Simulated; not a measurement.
# Kick test of a cell of RbTbSe2

The cell was found from a structure generator's guess, not taken from experiment.

These are results of DFT PBE, scalar-relativistic, plane waves, PAW, and for the lanthanide a 4f-in-core norm-conserving potential, in the program, not measurements. Settings: cutoff 690 eV, Γ-centred mesh 6×6×4 on the computed 4-atom cell, Gaussian smearing of 0.02 eV; no spin polarisation.

The cell below (4 atoms, space group P-3m1 (No. 164)) is relaxed within its symmetry.

```
Rb Tb Se
1.0
     4.23012    0.00000    0.00000
    -2.11506    3.66339    0.00000
     0.00000    0.00000    8.19781
Rb Tb Se
1 1 2
Direct
  0.00000 0.00000 0.00000
  0.00000 0.00000 0.50000
  0.33333 0.66667 0.30557
  0.66667 0.33333 0.69443
```

For the test a repeat of it with 8 atoms (edges 4.23, 7.33, 8.20 Å) was strained at random (σ = 1.5 % a component), the atoms were moved at random (σ = 0.15 Å), and all was relaxed again on a coarse 4×2×2 mesh (in the run’s order of axes) with 0.10 eV smearing, with no symmetry imposed.

**Question.** Is the structure stable against such a distortion?

**Answer.** It returns, within 1 meV/atom of the unmoved cell on that mesh and with the same symmetry when read at 0.1 Å (Pm at 0.01 Å, so small strains and shifts remain). No instability shows in this cell; modes of other wave vectors, which need another repeat, aren't tested.

The lanthanide is trivalent by construction, without f bands, f moments or other valences.

Wall time of the runs, where recorded: PBE single point (8 atoms), 31 s; PBE cell relaxation (2 runs, 4 to 8 atoms), 55 s to 3 min each. They ran on one thread of Arm Neoverse V1. Launch command: `dft run input.yaml --threads 1 --pin off --max-ram 2816MiB --backend cpu --events-out ev --progress --plain --runs-dir out`. This isn't a like-for-like benchmark. The hosts were shared with other jobs. The program was a development build.
